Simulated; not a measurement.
All numbers below come from DFT PBE, scalar-relativistic, plane waves, PAW. Settings of the last relaxation (8-atom cell): 420 eV, 6×10×6 k points, Gaussian smearing of 0.02 eV, no spin polarisation.

The zero of energy is the elements' standard structures at the same level (N₂ as a molecule); no fitted shifts are applied.

Question: Propose a candidate for an orthorhombic wide-gap insulator with formula BN, with a gap near 5.7 eV, a formation energy near −0.98 eV/atom and about 7 Å³ per atom, in a cell of 8 atoms.

Answer: BN, space group Pnma (No. 62). Around B lie 3 N at 1.51–1.56 Å and 1 N at 1.65 Å; N is surrounded by 3 B at 1.51–1.56 Å and 1 B at 1.65 Å.

```
B N
1.0
     4.88918    0.00000    0.00000
     0.00000    2.59016    0.00000
     0.00000    0.00000    4.28731
B N
4 4
Direct
  0.15989 0.25000 0.59117
  0.34011 0.75000 0.09117
  0.65989 0.25000 0.90883
  0.84011 0.75000 0.40883
  0.82269 0.25000 0.60908
  0.67731 0.75000 0.10908
  0.32269 0.25000 0.89092
  0.17731 0.75000 0.39092
```

The volume per atom is 6.79 Å³. The density is 3.04 g/cm³ and the energy over the elements is −0.980 eV/atom. The gap on the 6×10×6 mesh of the 8-atom cell is 5.66 eV.

It was reached by relaxing an invented guess, and it needn't be the stable form of this composition. Other answers may fit too; this one was computed.

Kohn–Sham gaps at this level usually fall short of measured ones. A structure relaxed within its symmetry needn't be a true minimum.

Wall-clock times with 8 atoms in the input, where recorded: PBE single point, 3 s; PBE cell relaxation (2 runs), 39 to 66 s each. They ran on one thread of Arm Neoverse V1. Launch command: `dft run input.yaml --threads 1 --pin off --max-ram 2560MiB --backend cpu --events-out ev --progress --plain --runs-dir out`. The times give a sense of scale, and aren't a controlled comparison. The hosts were shared with other jobs. The program was a development build.
